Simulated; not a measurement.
The cell is Al₃As₂N, ordered on the zincblende lattice (Imm2) with 6 atoms a cell; cell and atoms were relaxed with r2SCAN. N is surrounded by 4 Al at 1.90–2.07 Å; Al is surrounded by 2 N at 2.07 Å and 2 As at 2.44 Å; As is surrounded by 4 Al at 2.40–2.46 Å; Al is surrounded by 1 N at 1.90 Å and 3 As at 2.40–2.46 Å.

Space group Imm2 (No. 44). a = 3.694 Å, b = 11.221 Å, c = 5.148 Å, α = 90.00°, β = 90.00°, γ = 90.00°
```csv
atom,site,symmetry,x,y,z
N,2a,mm2,0.0000,0.0000,0.9987
Al,2b,mm2,0.5000,0.0000,0.1824
As,4d,m..,0.0000,0.3371,0.9954
Al,4d,m..,0.5000,0.3603,0.2891
```

The questions ask for values computed with an electronic-structure code on this geometry. No magnetic order. The prototype was imposed, so other structures may be more stable.

Given (8×8×8 mesh): With PBE the bands overlap by 0.17 eV (counted from 1, band 22 peaks at X and band 23 bottoms out at Γ): no gap.

**Question.** Estimate the gap with PBE+SOC on 8×8×8.

**Answer.** With PBE+SOC the bands overlap by 0.14 eV (counted from 1, band 44 peaks at X and band 45 bottoms out at Γ): no gap.

**Question.** How does the gap change from PBE to r2SCAN (8×8×8)?

**Answer.** r2SCAN gives an indirect gap of 0.24 eV, from X to Γ; the least direct gap is 0.33 eV at X.

**Question.** How does the gap change from PBE to HSE06 (6×6×6)?

**Answer.** With HSE06 the valence top lies at X and the conduction bottom at Γ, 0.52 eV higher; the smallest vertical gap, at X, is 0.61 eV.

Only the levels marked +SOC include spin-orbit coupling.

Overlapping bands make a metal at that level, for which these meshes are coarse; small forces, stresses and energy differences are uncertain. A small overlap in a semilocal functional can be an artefact that a hybrid or GW lifts.

Run times: 6 timed runs behind this (inputs of 6 atoms) took 9.5 s to 3.6 min of wall time each (median 50 s), on 4 threads of Arm Neoverse V2. For example: PBE band structure, 9.5 s; r2SCAN single point, 18 s; PBE relaxation, 57 s; r2SCAN relaxation, 65 s; HSE06 single point, 3.6 min. Launch command: `dft run input.yaml --threads 4 --pin off --max-ram 6451MiB --backend cpu --events-out ev --progress --plain --runs-dir out`. Each time covers all that its run computed. The hosts were shared, so the times are rough. The program was a development build.
